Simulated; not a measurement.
**SrHfN2: a single-point run**

Aim: a sound single-point run of SrHfN2. The structure is shown as the input types it. The cell is built on a prototype (ordering on rocksalt) and needn't be the phase found in nature.

Program: an electronic-structure code. Level of theory: density functional or hybrid calculation with the settings of its input, plane waves (as first typed). These are calculated values, not measurements.

### 1 The starting structure

Symmetry: P4/mmm, No. 123, tetragonal system. Conventional cell: a = 3.448 Å, b = 3.448 Å, c = 4.801 Å, α = 90.00°, β = 90.00°, γ = 90.00°. Around Sr (site symmetry 4/mmm) lie 6 N at 2.40 to 2.44 Å. N (site symmetry 4/mmm) has 2 Sr at 2.40 Å and 4 Hf at 2.44 Å as nearest neighbours. Hf (site symmetry 4/mmm) is surrounded by 6 N at 2.40 to 2.44 Å. N (site symmetry 4/mmm) has 2 Hf at 2.40 Å and 4 Sr at 2.44 Å as nearest neighbours.

Structure file:

```cif
data_structure
_symmetry_space_group_name_H-M 'P4/mmm'
_symmetry_Int_Tables_number 123
_cell_length_a 3.4477
_cell_length_b 3.4477
_cell_length_c 4.8007
_cell_angle_alpha 90.000
_cell_angle_beta 90.000
_cell_angle_gamma 90.000
_cell_volume 57.06
loop_
_atom_site_label
_atom_site_type_symbol
_atom_site_symmetry_multiplicity
_atom_site_Wyckoff_symbol
_atom_site_fract_x
_atom_site_fract_y
_atom_site_fract_z
_atom_site_occupancy
Sr1 Sr 1 a 0.00000 0.00000 0.00000 1
N1 N 1 b 0.00000 0.00000 0.50000 1
Hf1 Hf 1 d 0.50000 0.50000 0.50000 1
N2 N 1 c 0.50000 0.50000 0.00000 1
```

### 2 The calculation

input.yaml

```yaml
crystal:
  lattice:
    - [3.4477051202, 0.0, 0.0]
    - [0.0, 3.4477051202, 0.0]
    - [0.0, 0.0, 4.8007102497]
  atoms:
    - { symbol: Sr, position: [0.0, 0.0, 0.0] }
    - { symbol: "N", position: [0.0, 0.0, 0.5] }
    - { symbol: Hf, position: [0.5, 0.5, 0.5] }
    - { symbol: "N", position: [0.5, 0.5, 0.0] }
kpoints:
  mp_grid: { grid: [6, 6, 4] }
hamiltonian:
  xc: pbe
scf:
  occupations: { method: fermi_dirac, width: 0.02 }
  n_extra_bands: 5
  max_iter: 86
output:
  forces: true
  stress: true
  eigenvalues: true
basis:
  ecutwfc: 80
```

Run with:

```
dft run input.yaml --threads 4 --pin off --max-ram 3686MiB --backend cpu --events-out ev --progress --plain --runs-dir out
```

What happens when this is run?

This run ends as converged, with warnings (cutoff below recommended). It gives a pressure of 167 GPa, which is large; a structure far from rest gives such values too, whatever the setting.

The suspect setting: basis.ecutwfc is 80. With so few plane waves the basis is incomplete by a wide margin. The potentials' recommended cutoff is 420 eV.

The test: delete basis.ecutwfc (the default then holds).

Run times: of two timed runs behind this (inputs of 4 atoms), the shorter took 0.85 s of wall time and the longer 2.3 s, on 4 threads of Arm Neoverse N1. For example: PBE single point, 2.3 s. The hosts were shared with other jobs. The program was a development build.
